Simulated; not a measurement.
**La2Te3 (P-4m2) at 3 levels of theory**

One geometry, relaxed with PBE; plane waves with PAW potentials, scalar-relativistic unless the row names spin-orbit coupling. No spin polarisation but for the spin–orbit row. Gaps are the least over mesh and band path; pressure is positive in compression.

```cif
data_structure
_symmetry_space_group_name_H-M 'P-4m2'
_symmetry_Int_Tables_number 115
_cell_length_a 4.4703
_cell_length_b 4.4703
_cell_length_c 9.0559
_cell_angle_alpha 90.000
_cell_angle_beta 90.000
_cell_angle_gamma 90.000
_cell_volume 180.97
loop_
_atom_site_label
_atom_site_type_symbol
_atom_site_symmetry_multiplicity
_atom_site_Wyckoff_symbol
_atom_site_fract_x
_atom_site_fract_y
_atom_site_fract_z
_atom_site_occupancy
La1 La 2 g 0.50000 0.00000 0.26306 1
Te1 Te 2 g 0.00000 0.50000 0.36519 1
Te2 Te 1 b 0.50000 0.50000 0.00000 1
```

| level | cutoff (eV) | k mesh | gap (eV) | pressure (GPa) |
| --- | --- | --- | --- | --- |
| PBE | 420 | 8×8×4 | 0.16 | 0.0 |
| r2SCAN | 500 | 8×8×4 | 0.40 | 0.2 |
| PBE with spin-orbit coupling | 420 | 8×8×4 | 0 | 0.0 |

Spin-orbit coupling matters for the bands of heavy elements and enters only rows that name it. The smearing is narrow for a metal on this mesh.

The cell was found from a structure generator's guess, not taken from experiment.

Wall time of the runs with 5 atoms in the input, where recorded: PBE cell relaxation (2 runs), 16 to 79 s each; PBE single point, 76 s; r2SCAN single point, 2 min; PBE single point with spin-orbit coupling, 4.7 min. They ran on one thread of Intel Xeon 6975P-C (Granite Rapids). This isn't a like-for-like benchmark. The hosts were shared, so the times are rough. The program was a development build.
